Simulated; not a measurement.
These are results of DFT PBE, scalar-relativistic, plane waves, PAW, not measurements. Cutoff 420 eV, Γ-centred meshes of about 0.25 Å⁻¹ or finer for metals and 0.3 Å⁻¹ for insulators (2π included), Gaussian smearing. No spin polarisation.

Temperature and zero-point effects are left out.

Compare these two cells of Zr2Zn2N, each relaxed at this level.

A.

```xyz
10
Lattice="3.2289 0.0000 0.0000 -1.6144 2.7963 0.0000 0.0000 0.0000 19.3005" Properties=species:S:1:pos:R:3 pbc="T T T"
Zr    1.6144    0.9321   18.0308
Zr    0.0000    1.8642    1.2697
Zr    1.6144    0.9321   10.9199
Zr    0.0000    1.8642    8.3806
Zn    0.0000    1.8642   15.7576
Zn    0.0000    1.8642   13.1930
Zn    1.6144    0.9321    6.1074
Zn    1.6144    0.9321    3.5428
N     0.0000    0.0000    0.0000
N     0.0000    0.0000    9.6502
```

B.

```xyz
5
Lattice="3.2226 -3.8776 0.0000 3.2226 3.8776 0.0000 0.0000 0.0000 3.1763" Properties=species:S:1:pos:R:3 pbc="T T T"
Zr    4.9225    0.0000    1.5881
Zr    1.5226    0.0000    1.5881
Zn    3.2226   -1.7463    0.0000
Zn    3.2226    1.7463    0.0000
N     0.0000    0.0000    0.0000
```

**Question.** Which is lower in energy, and by how much?

**Answer.** B is lower, by 15 meV/atom. A has space group P6_3/mmc (No. 194), 17.4 Å³/atom and no gap on its mesh; B has space group Cmmm (No. 65), 15.9 Å³/atom and no gap. Counting Zn or Zr atoms around N (for each partner element, those within 1.25 times its shortest distance or 1.15 times the sum of covalent radii, where it is the nearest in units of that sum or under 1.3; a plus sign parts groups by distance over the sum of covalent radii), A has N 6 and B has N 4+2. The denser one is the lower, and pressure would at first widen the difference. Both come from trial cells of a structure search, whose lowest cell (P-3m1, 16.4 Å³/atom) lies 100 meV/atom below the lower of the two.

For metals, differences of a few meV/atom aren't resolved. Trial moments fell under 0.15 μB along the way in P6_3/mmc and Cmmm; another start might hold them. With atoms moved at random, B came back. A had no clear such test and can be a saddle point. Some structure types and database cells were kept out of the candidates from the start, so a known form may be missing.

Wall-clock times with 5 to 10 atoms in the input, where recorded: PBE single point (2 runs), 7.9 to 9.4 s each; PBE cell relaxation (3 runs), 35 to 64 s each. They ran on one thread of Intel Xeon 6975P-C (Granite Rapids). Launch command: `dft run input.yaml --threads 1 --pin off --max-ram 2560MiB --backend cpu --events-out ev --progress --plain --runs-dir out`. This isn't a like-for-like benchmark. The hosts were shared with other jobs. The program was a development build.
